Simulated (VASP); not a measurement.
Set up this calculation in VASP 6.6.1, as the native input.

```
Task                   : single point
Functional             : r2SCAN
Potentials or basis    : VASP PAW PBE potentials, release 64 (Ti_sv, S)
Cutoff                 : 520 eV
k mesh                 : 6 × 6 × 5
Occupations            : gaussian, width 0.05 eV
Spin                   : collinear spin, random start
Starting moments       : [-0.65, 0.0] μB
Further INCAR settings : ALGO = Normal; EDIFF = 1e-06; NBANDS = 20
```

The structure of TiS lies in POSCAR:

```
TiS
1.0
    3.6086577700      0.0000000000      0.0000000000
   -1.8043288800      3.1251893000      0.0000000000
    0.0000000000      0.0000000000      3.5218711900
Ti S
1 1
Direct
    0.0000000000      0.0000000000      0.0000000000
    0.6666666667      0.3333333333      0.5000000000
```

The cell comes from a database or a generator and needn't be the stable form of this composition.

These files were run (other wordings do the same):

INCAR

```
PREC = Accurate
ENCUT = 520
EDIFF = 1E-6
ISMEAR = 0
SIGMA = 0.05
LREAL = False
LASPH = True
NELM = 80
ALGO = Normal
ISIF = 2
LWAVE = False
LCHARG = True
ISPIN = 2
MAGMOM = -0.65 0
LORBIT = 11
LMAXMIX = 4
METAGGA = R2SCAN
LMIXTAU = True
LELF = True
LVHAR = True
NBANDS = 20
```

KPOINTS

```
regular mesh
0
Gamma
  6 6 5
```

Potentials or basis: VASP PAW PBE potentials, release 64 (Ti_sv, S).

The run is started by

```console
$ cat potpaw_PBE.64/Ti_sv/POTCAR potpaw_PBE.64/S/POTCAR > POTCAR
$ mpirun -np 1 vasp_std > vasp.out
```

Results of the run:

* Pressure: -22.8 GPa
* Band gap on the k mesh: none (metal or under the smearing width)
* Net moment: 0.00 μB per cell
* Valence electrons inside the program's atomic spheres: Ti 9.95; S 3.69

Caveat: so large a pressure means that the cell lies far from this level's equilibrium, or that cutoff or potentials fall short; the potentials were made for another functional, which shifts forces and pressure.

Run time: 64 s on 1 thread of Intel(R) Xeon(R) 6975P-C (Granite Rapids) (shared host), peak memory 0.2 GiB.
